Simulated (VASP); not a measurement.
## VASP inputs for CdO (rocksalt)

INCAR

```
NSW = 0
IBRION = -1
ENCUT = 520
ALGO = Normal
SIGMA = 0.02
LASPH = .TRUE.
LCHARG = .FALSE.
EDIFF = 1E-7
LWAVE = .FALSE.
ISMEAR = -1
ISIF = 2
NBANDS = 16
LREAL = .FALSE.
NELM = 120
METAGGA = R2SCAN
PREC = Accurate
```

KPOINTS

```
KPOINTS created by Atomic Simulation Environment
0
Gamma
10 10 10
0 0 0
```

KPOINTS_OPT

```
special points
6
Reciprocal
0.0000000000 0.0000000000 0.0000000000 1
0.5000000000 0.0000000000 0.5000000000 1
0.5000000000 0.2500000000 0.7500000000 1
0.3750000000 0.3750000000 0.7500000000 1
0.5000000000 0.5000000000 0.5000000000 1
0.6250000000 0.2500000000 0.6250000000 1
```

POSCAR

```
Cd O
 1.0000000000000000
    -0.0000000000000000    2.3530013810387858    2.3530013810387858
     2.3530013810387858   -0.0000000000000000    2.3530013810387858
     2.3530013810387858    2.3530013810387858   -0.0000000000000000
 Cd  O
   1   1
Cartesian
  0.0000000000000000  0.0000000000000000  0.0000000000000000
  2.3530013810387858  2.3530013810387858  2.3530013810387858
```

VASP ran with the recommended PBE PAW datasets (18 valence electrons in the cell).

Task: What does this run give?

Result: gap between bands v and c 0.06 eV; least direct gap 1.40 eV; pressure 1.8 GPa.

Band v is the last that the valence electrons fill when counted band by band, and c is the next. Levels in eV from the top of v:

| point | v−1 | v | c | c+1 |
| --- | --- | --- | --- | --- |
| Γ | -1.34 | -1.34 | 0.06 | 15.71 |
| X | -2.31 | -2.31 | 4.55 | 9.31 |
| W | -3.00 | -1.82 | 6.67 | 9.66 |
| K | -2.85 | -1.26 | 6.10 | 9.30 |
| L | 0.00 | 0.00 | 5.07 | 8.00 |
